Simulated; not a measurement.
Input

```yaml
crystal:
  lattice:
    - [0.0, 3.4972765909, 3.4972765909]
    - [3.4972765909, 0.0, 3.4972765909]
    - [3.4972765909, 3.4972765909, 0.0]
  atoms:
    - { symbol: La, position: [0.125, 0.125, 0.125] }
    - { symbol: La, position: [0.875, 0.875, 0.875] }
hamiltonian:
  xc: revpbe
  pseudopotentials:
    kind: paw
    paw:
      La: "pseudopotentials/La.paw"
basis:
  ecutwfc: 420
  fft_grid_basis: typed
kpoints:
  mp_grid: { grid: [9, 9, 9], shift: [0, 0, 0] }
magnetization:
  spin_polarized: false
scf:
  occupations: { method: fermi_dirac, width: 0.1 }
  lower_state_search: "off"
output:
  stress: true
  write_density: true
  write_potential: true
  elf: true
  volumetric_format: npy
```

Terminal output

```
Engine: dft, x86_64-unknown-linux-gnu
Pseudopotentials: kind: paw
Pseudopotential: La, paw, valence charge 11, recommended cutoff 420 eV (normal) 
Functional definition: revPBE
  parameter kappa = 1.245
  parameter beta = 0.06672455060314922
  exchange = pbe_x(kappa = kappa, mu = beta*pi^2/3)
  correlation = pbe_c(beta = beta)
Crystal: 2 atoms, lattice volume = 85.550 Å³
Basis set: ecut = 420 eV, 1687 PW (Γ)
Bands: 15, of which v1, the nominal top of the filled ones, is band 11 counted from 1 (10 counted from 0)
Symmetry: 48 space group operations
Space group: Fd-3m (ITA 227), of the structure as read, at distance tolerance 4.4e-5 Å
k-points: 35 of 729
Non-local potential: La, projectors of the file, l = 0: 3, l = 1: 2, l = 2: 2, l = 3: 3
PAW form: soft (Blöchl's): semilocal exchange-correlation on the pseudo side does not see the compensation charge
PAW frozen core: La, regenerated for the run's functional, and the local potential with it (the file was generated under x = pbe(κ = 0.804, μ = 0.2195149727645171), c = pbe(β = 0.06672455060314922))
PAW one-centre angular grid: La, 590 points (default); XC on 64 Gauss nodes
Initial density: superposition of atomic densities (neutral atoms: chi_scale 0, normalization atom), corrected by the library's trained network
Initial wavefunctions: pseudopotential atomic-orbital guess
Functional: x = revpbe(κ = 1.245, μ = 0.2195149727645171), c = pbe(β = 0.06672455060314922)
SCF iter   1: F=—  HF=-12511.778016 eV  |F-HF|=—  |Δ(HF+E_count)|=         —  Δρ=7.37e-3  dr2=2.31e-2  ethr=1.77e-3  ⟨swp⟩=5.0  Hψ=2653  notcnv=0
SCF iter   2: F=—  HF=-12511.780166 eV  |F-HF|=—  |Δ(HF+E_count)|=   2.15e-3  Δρ=4.27e-3  dr2=9.21e-3  ethr=1.05e-4  ⟨swp⟩=2.0  Hψ=1076  notcnv=0
SCF iter   3: F=—  HF=-12511.782193 eV  |F-HF|=—  |Δ(HF+E_count)|=   2.03e-3  Δρ=6.16e-4  dr2=6.80e-4  ethr=4.18e-5  ⟨swp⟩=2.6  Hψ=951  notcnv=0
SCF iter   4: F=—  HF=-12511.782193 eV  |F-HF|=—  |Δ(HF+E_count)|=   6.12e-7  Δρ=1.57e-4  dr2=2.03e-5  ethr=3.09e-6  ⟨swp⟩=2.4  Hψ=757  notcnv=0
SCF iter   5: F=—  HF=-12511.782202 eV  |F-HF|=—  |Δ(HF+E_count)|=   8.52e-6  Δρ=6.73e-5  dr2=3.53e-6  ethr=9.23e-8  ⟨swp⟩=2.3  Hψ=868  notcnv=0
SCF iter   6: F=—  HF=-12511.782204 eV  |F-HF|=—  |Δ(HF+E_count)|=   2.32e-6  Δρ=2.58e-5  dr2=4.50e-7  ethr=1.60e-8  ⟨swp⟩=2.9  Hψ=1061  notcnv=0
SCF iter   7: F=-12511.782204 eV  HF=-12511.782204 eV  |F-HF|=1.71e-8  |Δ(HF+E_count)|=   3.18e-8  Δρ=5.50e-6  dr2=2.93e-8  ethr=4.55e-10  ⟨swp⟩=10.0  Hψ=4347  notcnv=0
SCF 1 converged in 7 iterations: F = -12511.782204 eV  dr2 = 2.93e-8
SCF converged after 7 iterations
Free energy (F): -12511.782204 eV
Harris-Foulkes:  -12511.782204 eV  (|F-HF|=1.71e-8)
Internal energy: -12511.671490 eV  (E = F + TS)
E sigma→0 (E₀):  -12511.726847 eV
Entropy (-TS):   -0.110714 eV (-55.357 meV/atom)
Fermi energy:    9.012181 eV
--- Per-component energies (eV) ---
  E_band       = -140.195849
  E_kinetic    = 391.690943
  E_local      = -950.847689  (includes V_loc(G=0)·N_el)
  E_nonlocal   = 190.494629
  E_hartree    = 324.790954
  E_xc         = -279.145352
  E_vxc        = -295.581792  (∫ρ·V_xc dr)
  E_paw        = -10846.713230  (= ΣΔE_a)
  E_vpaw       = -125.530893  (= ΣTr[D̂ρ^β])
  E_aug_tail   = -0.000000  (compensation charges beyond the density's cutoff)
  E_ewald      = -1341.862102
  E_core_change = -0.079643  (= ΣΔE_core)
  E_smearing   = -0.110714  (= −TS)
  E_closure    = 0.000000  (closes the sum)
  Σ components = -12511.782204   (vs F -12511.782204, Δ=0.00e0)
--- Stress (GPa, compression-positive) ---
       -2.832962       0.000000       0.000000
        0.000000      -2.832962       0.000000
       -0.000000      -0.000000      -2.832962
  P = ⅓ Tr σ = -2.8330 GPa (-28.330 kbar)
--- Band table (eV; the first three rows and the last of 35) ---
  k-point 0: bands = ["-24.4488", "-23.3201", "-8.6063", "-8.6063", "-8.6063", "-6.9732", "-6.9732", "-6.9732", "6.6596", "8.4570", "8.4570", "9.8190", "9.8190", "9.8190", "10.3402"]
  k-point 1: bands = ["-24.4256", "-23.3481", "-8.6339", "-8.6339", "-8.6073", "-6.9609", "-6.9374", "-6.9374", "6.8422", "8.3650", "8.3650", "9.7656", "10.0193", "10.0193", "10.2421"]
  k-point 2: bands = ["-24.3611", "-23.4251", "-8.6989", "-8.6989", "-8.6131", "-6.9244", "-6.8516", "-6.8516", "7.3163", "8.2605", "8.2605", "9.5701", "9.9157", "10.1096", "10.1096"]
  k-point 34: bands = ["-23.9864", "-23.8371", "-9.0537", "-8.9998", "-7.9044", "-7.5840", "-6.4591", "-6.4047", "7.4592", "7.5435", "8.9794", "9.3542", "9.8546", "10.1789", "10.1969"]
```

Launched by

```sh
dft run input.yaml --threads 2 --pin off --max-ram 5120MiB --backend cpu --events-out ev --progress --plain --runs-dir out
```

On 2 threads of AMD EPYC 9R45 96-Core Processor (Zen 5) (shared host) this took about 0.98 s of wall time and 1.6 s of CPU time.
